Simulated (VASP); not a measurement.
Input of a VASP 6.6.1 run:

Contents of POSCAR:

```
Ga
1.0
    1.6036800983      0.9258851365      2.0708788421
   -1.6036800983      0.9258851365      2.0708788421
    0.0000000000     -1.8517702729      2.0708788421
Ga
1
Direct
    0.0000000000      0.0000000000      0.0000000000
```

The input INCAR.step1:

```
PREC = Accurate ; ENCUT = 520
ISMEAR = 0 ; SIGMA = 0.1
LREAL = False ; LASPH = True
NELM = 100 ; NBANDS = 12
GGA = PE ; ALGO = Normal
EDIFF = 1E-4 ; LWAVE = True
LCHARG = False
```

The input INCAR.step2:

```
PREC = Accurate ; ENCUT = 520
EDIFF = 1E-7 ; ISMEAR = 0
SIGMA = 0.1 ; LREAL = False
LASPH = True ; NELM = 100
ALGO = Normal ; ISIF = 2
LWAVE = False ; LCHARG = False
METAGGA = R2SCAN ; LMIXTAU = True
NBANDS = 12 ; ISTART = 1
```

KPOINTS

```
regular mesh
0
Gamma
  9 9 9
```

Potentials or basis: VASP PAW PBE potentials, release 64 (Ga_d).

Launch:

```console
$ cat potpaw_PBE.64/Ga_d/POTCAR > POTCAR
$ cp INCAR.step1 INCAR
$ mpirun -np 1 vasp_std > vasp.out
$ cp INCAR.step2 INCAR
$ mpirun -np 1 vasp_std > vasp.out
```

Task: Predict the band gap on the k mesh.

Result: None (metal or under the smearing width).

Task: Estimate the pressure.

Result: -0.5 GPa.

Stress tensor (GPa, compression positive):
```
 0.33  0.00  0.00
 0.00  0.33  0.00
 0.00  0.00 -2.17
```

Caveat: the PAW data sets were made with another functional, which shifts forces and pressure a little.

The r2SCAN single point behind this needed 21 s of wall time on one MPI rank of Intel Xeon 6975P-C (Granite Rapids). The host was shared, so the time is rough.
